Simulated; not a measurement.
Theory: DFT PBE, scalar-relativistic, plane waves, PAW. All cells share a 420 eV cutoff and Γ-centred k meshes spaced at most about 0.3 Å⁻¹ (about 0.25 or finer for metals, 2π included). No spin polarisation.

Temperature and zero-point effects are left out.

Two relaxed structures of Sb5Se:

A.

```cif
data_structure
_symmetry_space_group_name_H-M 'P-6m2'
_symmetry_Int_Tables_number 187
_cell_length_a 4.1009
_cell_length_b 4.1009
_cell_length_c 12.0316
_cell_angle_alpha 90.000
_cell_angle_beta 90.000
_cell_angle_gamma 120.000
_cell_volume 175.24
loop_
_atom_site_label
_atom_site_type_symbol
_atom_site_symmetry_multiplicity
_atom_site_Wyckoff_symbol
_atom_site_fract_x
_atom_site_fract_y
_atom_site_fract_z
_atom_site_occupancy
Sb1 Sb 2 g 0.00000 0.00000 0.83366 1
Sb2 Sb 2 i 0.66667 0.33333 0.67343 1
Sb3 Sb 1 b 0.00000 0.00000 0.50000 1
Se1 Se 1 e 0.66667 0.33333 0.00000 1
```

B.

```cif
data_structure
_symmetry_space_group_name_H-M 'P-62m'
_symmetry_Int_Tables_number 189
_cell_length_a 5.9470
_cell_length_b 5.9470
_cell_length_c 5.2124
_cell_angle_alpha 90.000
_cell_angle_beta 90.000
_cell_angle_gamma 120.000
_cell_volume 159.65
loop_
_atom_site_label
_atom_site_type_symbol
_atom_site_symmetry_multiplicity
_atom_site_Wyckoff_symbol
_atom_site_fract_x
_atom_site_fract_y
_atom_site_fract_z
_atom_site_occupancy
Sb1 Sb 2 d 0.33333 0.66667 0.50000 1
Sb2 Sb 3 f 0.00000 0.70050 0.00000 1
Se1 Se 1 b 0.00000 0.00000 0.50000 1
```

Problem. Which is lower in energy, and by how much?

Solution. A is lower, by 140 meV/atom. A has space group P-6m2 (No. 187), 29.2 Å³/atom and no gap on its mesh; B has Sb and Se ordered on hcp sites, space group P-62m (No. 189), 26.6 Å³/atom and no gap. Counting Sb atoms around Se (those within 1.25 times the shortest such distance or 1.15 times the sum of covalent radii; the shortest distance is added where it is long for a bond), A has Se 6 from 3.1 Å and B has Se 12 from 3.2 Å. A holds Sb–Sb nets (shortest 3.05 Å); in B the shortest Sb–Sb distance is 3.09 Å, near bonding range too. The lower one is the more open, so pressure narrows the difference. Even the lower one lies +0.13 eV/atom against the reference forms of the elements (uncorrected), so neither is stable at this level. Both come from invented guesses.

Spin–orbit coupling, which can matter for Sb, is left out. Cells relaxed within their symmetry can be saddle points.

The preference for A by 140 meV/atom probably reflects the directional p bonding of antimony and selenium, whose largely nonbonding s pairs gain little from dense packing. A gives Se six Sb neighbours, whereas B surrounds it with twelve in an almost close-packed arrangement that suits a simple metal better. Even in A, the Se–Sb contacts from 3.1 Å are long for ordinary two-centre bonds, which points to weak, delocalised bonding, in keeping with the absence of a gap.

A is not an ideal p-bonded network either. Its layer stacking puts Se in a trigonal prism, without the collinear bonds through the centre that p orbitals favour in octahedral or distorted octahedral surroundings. This suggests that stackings closer to that of elemental antimony could lie lower. The energy above the elements also understates the drive to decompose, since Sb₂Se₃ is a known stable compound and antimony plus Sb₂Se₃ is the natural competitor at this composition.
